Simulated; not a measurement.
Method: DFT PBE, scalar-relativistic, plane waves, PAW. Settings: cutoff 420 eV, Γ-centred meshes spaced at most about 0.3 Å⁻¹, and about 0.25 Å⁻¹ or finer for metals (2π included), Gaussian smearing. No spin polarisation in the final relaxations.

All energies are static (0 K, no zero-point motion). All come from trial cells, and lower structures may exist.

Problem. Order these relaxed structures of BeZn3Te4 by energy, lowest first, with the energy over the lowest of them.
A.

```xyz
8
Lattice="5.6831 0.0000 0.0000 0.0000 5.6831 0.0000 0.0000 0.0000 5.6831" Properties=species:S:1:pos:R:3 pbc="T T T"
Be    0.0000    0.0000    0.0000
Zn    2.8415    0.0000    2.8415
Zn    0.0000    2.8415    2.8415
Zn    2.8415    2.8415    0.0000
Te    2.8415    2.8415    2.8415
Te    0.0000    2.8415    0.0000
Te    2.8415    0.0000    0.0000
Te    0.0000    0.0000    2.8415
```

B.

```xyz
8
Lattice="1.9979 1.1535 13.2070 -1.9979 1.1535 13.2070 0.0000 -2.3069 13.2070" Properties=species:S:1:pos:R:3 pbc="T T T"
Be    0.0000    0.0000    0.0000
Zn    0.0000    0.0000    9.9636
Zn    0.0000    0.0000   19.8105
Zn    0.0000    0.0000   29.6574
Te    0.0000    0.0000   24.9560
Te    0.0000    0.0000   34.7150
Te    0.0000    0.0000    4.9059
Te    0.0000    0.0000   14.6650
```

C.

```xyz
8
Lattice="4.2697 0.0000 0.0000 0.0000 4.2697 0.0000 0.0000 0.0000 12.1620" Properties=species:S:1:pos:R:3 pbc="T T T"
Be    2.1349    2.1349    6.0810
Zn    0.0000    0.0000    9.0018
Zn    0.0000    0.0000    3.1602
Zn    2.1349    2.1349    0.0000
Te    2.1349    0.0000    7.4084
Te    0.0000    2.1349    4.7536
Te    2.1349    0.0000    1.5810
Te    0.0000    2.1349   10.5810
```

Solution. C (0 meV/atom), B (340 meV/atom), A (365 meV/atom). Forms: C Be and Zn ordered on zinc blende sites, P-4m2; B Be and Zn ordered on rock salt sites, R-3m; A Be and Zn ordered on rock salt sites, Pm-3m. Counting Te atoms around Be and Zn (those within 1.25 times the shortest such distance or 1.15 times the sum of covalent radii; the shortest distance is added where it exceeds 1.18 times the sum of covalent radii): C has Be 4, Zn 4; B has Be 6, Zn 6; A has Be 6 from 2.8 Å, Zn 6.

Spin–orbit coupling, which can matter for Te, is left out. With atoms moved at random, P-4m2 came back. Other cells relaxed within their symmetry can be saddle points. Some structure types and database cells were kept out of the candidates from the start, so a known form may be missing.

Cost: 3 of the runs behind this (PBE cell relaxation; inputs of 8 atoms) needed 2.2 to 9.9 min of wall time each, on one thread of Arm Neoverse V2. Launch command: `dft run input.yaml --threads 1 --pin off --max-ram 2560MiB --backend cpu --events-out ev --progress --plain --runs-dir out`. The hosts were shared, and the program was a development build.
